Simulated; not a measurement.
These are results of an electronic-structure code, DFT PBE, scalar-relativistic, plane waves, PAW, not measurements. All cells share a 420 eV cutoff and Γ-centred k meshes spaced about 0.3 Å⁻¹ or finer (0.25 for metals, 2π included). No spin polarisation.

These are static total energies at zero pressure.

Two relaxed structures of RbPd4N3:

A.

```
CELL_PARAMETERS angstrom
3.74637 0.00000 0.00000
0.00000 3.74637 0.00000
0.00000 0.00000 10.35500
ATOMIC_POSITIONS crystal
Rb 0.00000 0.00000 0.50000
Pd 0.50000 0.00000 0.76359
Pd 0.00000 0.50000 0.23641
Pd 0.50000 0.00000 0.11328
Pd 0.00000 0.50000 0.88672
N 0.50000 0.50000 0.18280
N 0.00000 0.00000 0.00000
N 0.50000 0.50000 0.81720
```

B.

```
CELL_PARAMETERS angstrom
-2.79239 2.96057 4.70423
2.79239 -2.96057 4.70423
2.79239 2.96057 -4.70423
ATOMIC_POSITIONS crystal
Rb 0.00000 0.50000 0.50000
Pd 0.35029 0.09696 0.74667
Pd 0.64972 0.39639 0.74667
Pd 0.64972 0.90304 0.25333
Pd 0.35029 0.60361 0.25333
N 0.94084 0.94084 0.00000
N 0.05916 0.05916 0.00000
N 0.50000 0.50000 0.00000
```

Task: Which form is favoured at zero pressure, and by what margin per atom?

Result: B is lower, by 65 meV/atom. A has space group P-4m2 (No. 115), 18.2 Å³/atom and no gap on its mesh; B has space group Immm (No. 71), 19.4 Å³/atom and no gap. Counting N atoms around Pd and Rb (those within 1.25 times the shortest such distance or 1.15 times the sum of covalent radii; a plus sign parts nearer from farther groups; the shortest distance is added where it is long for a bond; a slash parts the counts of unlike sites), A has Rb 8+2 from 4.2 Å, Pd 2/2+2 and B has Rb 6, Pd 1. B holds N–N pairs as short as in free N₂ molecules (shortest 1.11 Å); in A the shortest N–N distance is 3.26 Å. The lower one is the more open, so pressure narrows the difference. Even the lower one lies +0.67 eV/atom against the reference forms of the elements (uncorrected), so neither is stable at this level. Both come from trial cells of a structure search, whose lowest cell (Amm2, 18.4 Å³/atom) lies 31 meV/atom below the lower of the two.

Trial moments fell under 0.15 μB along the way in P-4m2 and Immm; another start might hold them. Cells relaxed within their symmetry can be saddle points. Some structure types and database cells were kept out of the candidates from the start, so a known form may be missing.

Wall times with 8 atoms in the input, where recorded: PBE single point (4 runs), 22 to 39 s each; PBE cell relaxation (3 runs), 3.4 to 7 min each. They ran on one thread of Intel Xeon 6975P-C (Granite Rapids). Launch command: `dft run input.yaml --threads 1 --pin off --max-ram 2560MiB --backend cpu --events-out ev --progress --plain --runs-dir out`. This isn't a like-for-like benchmark. The hosts were shared, so the times are rough. The program was a development build.
